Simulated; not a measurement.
# Structure search: one In2Sb3O candidate

Theory: DFT PBE, scalar-relativistic, plane waves, PAW. Cutoff 420 eV, Gaussian smearing, Γ-centred meshes. Cell and atoms relax first on a coarse mesh, the cell is then made exact in the group found at 0.06 to 0.08 Å, and last on a converged mesh; the steps can't lower the symmetry of their start. No spin polarisation.

A trial structure of In2Sb3O was built thus: species swapped into a database cell of Zr2Ga3Cu (Cm, No. 8), with In on the Zr sites, Sb on the Ga sites and O on the Cu sites. The dimensions are guesses.

```cif
data_structure
_symmetry_space_group_name_H-M 'Cm'
_symmetry_Int_Tables_number 8
_cell_length_a 11.2657
_cell_length_b 4.6928
_cell_length_c 7.4897
_cell_angle_alpha 90.000
_cell_angle_beta 131.495
_cell_angle_gamma 90.000
_cell_volume 296.58
loop_
_atom_site_label
_atom_site_type_symbol
_atom_site_symmetry_multiplicity
_atom_site_Wyckoff_symbol
_atom_site_fract_x
_atom_site_fract_y
_atom_site_fract_z
_atom_site_occupancy
In1 In 2 a 0.95967 0.50000 0.20254 1
In2 In 2 a 0.04371 0.50000 0.79097 1
Sb1 Sb 2 a 0.14974 0.00000 0.61579 1
Sb2 Sb 2 a 0.67376 0.50000 0.20720 1
Sb3 Sb 2 a 0.33966 0.50000 0.79526 1
O1 O 2 a 0.83345 0.00000 0.38824 1
```

The zero of energy is the elements' standard structures at the same level (O₂ as a molecule); no fitted shifts are applied.

Question: Which structure results?

Answer: The symmetry stays Cm (No. 8). The volume per atom grows by 2.0 %, from 24.7 to 25.2 Å³. The shortest distance goes from 2.71 Å (Sb–O) to 2.12 Å (Sb–O). Conventional cell: a = 10.743 Å, b = 4.796 Å, c = 7.573 Å, β = 129.2°. In on its first site has 5 Sb at 3.10–3.21 Å, 1 O at 3.12 Å, 2 O at 3.42 Å and 2 Sb at 3.50 Å; In on its second site has 1 O at 2.50 Å and 5 Sb at 3.19–3.27 Å; Sb on its first site is surrounded by 1 O at 2.12 Å, 4 In at 3.21–3.27 Å and 1 Sb at 3.28 Å; Sb on its second site is surrounded by 2 O at 2.49 Å, 1 Sb at 2.91 Å, 1 In at 3.10 Å, 1 Sb at 3.28 Å, 5 In at 3.50–3.67 Å and 2 Sb at 3.53 Å; O is surrounded by 1 Sb at 2.12 Å, 2 Sb at 2.49 Å, 1 In at 2.50 Å, 1 In at 3.12 Å and 2 In at 3.42 Å; 1 more site not described.

```xyz
6
Lattice="5.3716 -2.3982 0.0000 5.3716 2.3982 0.0000 -4.7876 0.0000 5.8682" Properties=species:S:1:pos:R:3 pbc="T T T"
In    3.9412    0.0000    0.9659
In    2.4477    0.0000    5.0596
Sb   -2.0983    0.0000    2.9955
Sb    0.9637    0.0000    1.8249
Sb    5.6332    0.0000    5.0778
O     6.9793    0.0000    1.6808
```

Question: How does it come out in energy, and is it a metal?

Answer:

* Formation energy: −0.14 eV/atom
* Gap on the 8×8×6 mesh of the 6-atom cell: 0 eV (a metal)

The last run used Gaussian smearing of 0.10 eV. Spin–orbit coupling, which can matter for Sb, is left out. A structure relaxed within its symmetry needn't be a true minimum. Another cell of the same search, in P-4m2, lies 58 meV/atom lower, so this cell isn't the stable form at this level.

Time and hardware: 3 of the runs behind this (PBE cell relaxation; inputs of 6 atoms) took 2.6 to 12 min of wall time each, on one thread of Arm Neoverse V1. Launch command: `dft run input.yaml --threads 1 --pin off --max-ram 2560MiB --backend cpu --events-out ev --progress --plain --runs-dir out`. The hosts were shared, and the program was a development build.
